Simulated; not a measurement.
# TaSe₂ and its competing phases

Method: DFT PBE+D3(BJ), scalar-relativistic, plane waves, PAW. Settings: cutoff 420 eV, Γ-centred meshes spaced at most about 0.3 Å⁻¹, and about 0.25 Å⁻¹ or finer for metals (2π included), Gaussian smearing. No spin polarisation.

The zero of energy is the elements' standard structures at the same level; no fitted shifts are applied.

These are static total energies at zero pressure. Spin–orbit coupling, which can matter for Ta, is left out. In P-6m2 an odd number of electrons in the primitive cell allows no gap without spin; a larger cell or a magnetic state could open one. A magnetic state wasn't ruled out in cells without spin, among them P-6m2.

The competitors are the elements and 3 reference phases of this chemical system (from databases or known types: Ta2Se, TaSe2, TaSe3), relaxed at the same level; other known phases may be missing.

The candidate was reached from: sheets of the NbSe2 type stacked in turn.

```
Ta Se
1.0
     3.42374    0.00000    0.00000
    -1.71187    2.96505    0.00000
     0.00000    0.00000    6.82876
Ta Se
1 2
Cartesian
  0.0000 0.0000 0.0000
  1.7119 0.9883 1.6817
  1.7119 0.9883 5.1470
```

Task: Where does it stand against these competitors?

Result: Not the lowest form: another structure of the same formula lies lower. Its formation energy is -0.775 eV/atom. The lowest competing phase at this composition is this:

```csv
phase,space group,source,share of atoms,ΔE_f (eV/atom)
TaSe2,P6_3/mmc (No. 194),COD,1.0000,-0.817
```

The candidate lies 42 meV/atom above this phase. The candidate matches no cell in the subsets of the Crystallography Open Database and the Materials Project at hand. Such a margin is small enough for a metastable phase. Whether it is a true minimum wasn't tested by phonons.
